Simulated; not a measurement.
**A plane-wave run on LuAs**

The input, for the program (plane waves, PAW):

```yaml
crystal:
  lattice:
    - [0.0, 2.875033, 2.875033]
    - [2.875033, 0.0, 2.875033]
    - [2.875033, 2.875033, 0.0]
  atoms:
    - { symbol: As, position: [0.5, 0.5, 0.5] }
    - { symbol: Lu, position: [0.0, 0.0, 0.0] }
  symmetry: { tolerance: 0.0003 }
kpoints:
  mp_grid: { grid: [10, 10, 10], shift: [0, 0, 0] }
  band_path:
    path:
      - [0.0, 0.0, 0.0]
      - [0.5, 0.0, 0.5]
      - [0.625, 0.25, 0.625]
      - [0.375, 0.375, 0.75]
      - [0.0, 0.0, 0.0]
      - [0.5, 0.5, 0.5]
      - [0.5, 0.25, 0.75]
      - [0.5, 0.0, 0.5]
    npoints: 8
magnetization:
  spin_polarized: false
scf:
  occupations: { method: fermi_dirac }
  lower_state_search: "off"
  max_iter: 200
hamiltonian:
  pseudopotentials: { kind: paw }
  xc: pbe
basis:
  ecutwfc: 420
  fft_grid_basis: typed
output:
  forces: true
  stress: true
  eigenvalues: true
  bader: true
  populations: true
  elf: true
  write_potential: true
  volumetric_format: npy
  dos:
    e_range: [-12, 8]
    de: 0.05
    projected: { site_lists: { As: [As], Lu: [Lu] } }
checkpoint:
  read: saved_state
```

The saved state is an earlier solution for the same cell, perhaps on another mesh. 

Output (shortened):

```
Lu: projections on atomic orbitals take those of the free atom [Kr 4d10] 4f14 5s2 5p6 5d1 6s2, of charge +0.00 (hamiltonian.pseudopotentials.projection_atoms); the dataset's partial waves leave at most 5.1e-5 of an orbital's norm unspanned inside its sphere
Pseudopotentials: kind: paw
Pseudopotential: As, paw, valence charge 15, recommended cutoff 420 eV (normal), As.paw
Pseudopotential: Lu, paw, valence charge 25, recommended cutoff 420 eV (normal), Lu.paw
Functional definition: PBE
  exchange = pbe_x(kappa = kappa, mu = beta*pi^2/3)
  correlation = pbe_c(beta = beta)
Crystal: 2 atoms, lattice volume = 47.529 Å³
Basis set: ecut = 420 eV, 941 PW (Γ), exchange–correlation on 60×60×60 points (8 copies of the dense FFT grid, shifted against one another)
Bands: 24, of which v1, the nominal top of the filled ones, is band 20 counted from 1 (19 counted from 0)
Symmetry: 48 space group operations
Space group: Fm-3m (ITA 225), of the structure as read, at distance tolerance 1.1e-3 Å
k-points: 47 of 1000
Initial density: read from a saved state, or passed on in memory by an earlier SCF of this step, an earlier step, the calling program or the single point that the run made first
Functional: x = pbe(κ = 0.804, μ = 0.2195), c = pbe(β = 0.0667)
SCF iter   1: F=—  Δρ=5.89e-4  dr2=9.98e-5
SCF iter   2: F=—  Δρ=3.62e-4  dr2=3.78e-5
SCF iter   3: F=—  Δρ=1.43e-4  dr2=8.48e-6
SCF iter   4: F=—  Δρ=5.30e-5  dr2=6.55e-7
SCF iter   5: F=—  Δρ=1.33e-5  dr2=5.24e-8
SCF iter   6: F=-19591.4280 eV  Δρ=3.73e-6  dr2=5.06e-9
Free energy (F): -19591.4280 eV
Harris-Foulkes:  -19591.4280 eV  (|F-HF|=9.02e-10)
Internal energy: -19591.4201 eV  (E = F + TS)
E sigma→0 (E₀):  -19591.4240 eV
Entropy (-TS):   -0.0078 eV (-3.905 meV/atom)
Fermi energy:    12.9403 eV
--- Per-component energies (eV) ---
  E_band       = -206.6365
  E_kinetic    = 521.8555
  E_local      = -8335.3145  (includes V_loc(G=0)·N_el)
  E_nonlocal   = -95.1376
  E_hartree    = 3727.5151
  E_xc         = -298.4288
  E_vxc        = -338.9666  (∫ρ·V_xc dr)
  E_paw        = -9208.8337  (= ΣΔE_a)
  E_vpaw       = 585.8956  (= ΣTr[D̂ρ^β])
  E_aug_tail   = 0.0000  (compensation charges beyond the density's cutoff)
  E_ewald      = -5903.0762
  E_smearing   = -0.0078  (= −TS)
--- Stress (GPa, compression-positive) ---
       -2.0897       0.0000       0.0000
        0.0000      -2.0897       0.0000
        0.0000       0.0000      -2.0897
  P = ⅓ Tr σ = -2.0897 GPa (-20.897 kbar)
--- Löwdin populations: 2 sites ---
  site symbol       q [e]
     0     As     15.4661
     1     Lu     24.4876
  spilling = 0.0012 (of n_electrons = 40.0000)
--- Bader charges: 2 sites ---
  site symbol  charge [e]  shift [e]
     0     As     -1.6951     0.0000
     1     Lu      1.6951     0.0000
```

Absolute energies hang on the potentials; compare differences alone.

Origin: a known structure type with other elements, at an estimated volume, so it need not be a known compound.

Run time: the run behind this (2 atoms in its input) took 11 s of wall time on one thread (processor not recorded). The program was a development build.
